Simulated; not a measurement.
## Structure optimisation: germanium, A15

The calculation used DFT, r2SCAN, plane waves (500 eV) with PAW, scalar-relativistic. (PAW data from PBE, frozen cores regenerated.)

k-point mesh 5×5×5, Fermi-Dirac smearing 0.1 eV, no spin polarisation. Cell and atoms relax.

Starting structure:

```yaml
crystal:
  lattice:
    - [5.3590374343, 0.0, 0.0]
    - [0.0, 5.3590374343, 0.0]
    - [0.0, 0.0, 5.3590374343]
  atoms:
    - { symbol: Ge, position: [0.0, 0.0, 0.0] }
    - { symbol: Ge, position: [0.5, 0.5, 0.5] }
    - { symbol: Ge, position: [0.25, 0.0, 0.5] }
    - { symbol: Ge, position: [0.75, 0.0, 0.5] }
    - { symbol: Ge, position: [0.5, 0.25, 0.0] }
    - { symbol: Ge, position: [0.5, 0.75, 0.0] }
    - { symbol: Ge, position: [0.0, 0.5, 0.25] }
    - { symbol: Ge, position: [0.0, 0.5, 0.75] }
hamiltonian:
  xc: r2scan
  pseudopotentials:
    kind: paw
    paw:
      Ge: "pseudopotentials/Ge.paw"
basis:
  ecutwfc: 500
  fft_grid_basis: typed
kpoints:
  mp_grid: { grid: [5, 5, 5], shift: [0, 0, 0] }
magnetization:
  spin_polarized: false
scf:
  occupations: { method: fermi_dirac, width: 0.1 }
relax:
  max_steps: 60
  f_tol: 0.01
  cell: {}
```

The pressure at the start is 0.6 GPa. By how much does the volume change?

From 19.24 to 19.42 Å³ per atom, 1.0 %. The final cell has a = 5.376 Å.

How much energy does the relaxation gain?

0.4 meV per atom.

Path of the relaxation (the plane waves are chosen anew near the end, which can shift the energy a little):

| step | E − E(final) (meV/atom) | V (Å³/atom) | P (GPa) | max force (eV/Å) |
| --- | --- | --- | --- | --- |
| 0 | 0.37 | 19.238 | 0.64 | 0.000 |
| 1 | 0.28 | 19.548 | -0.42 | 0.000 |
| 2 | 0.07 | 19.424 | -0.01 | 0.000 |
| 3 | 0.00 | 19.424 | 0.00 | 0.000 |

Timing: the r2SCAN relaxation behind this (8 atoms in its input) took 53 s (wall time) on 2 threads (processor not recorded). The program was a development build.
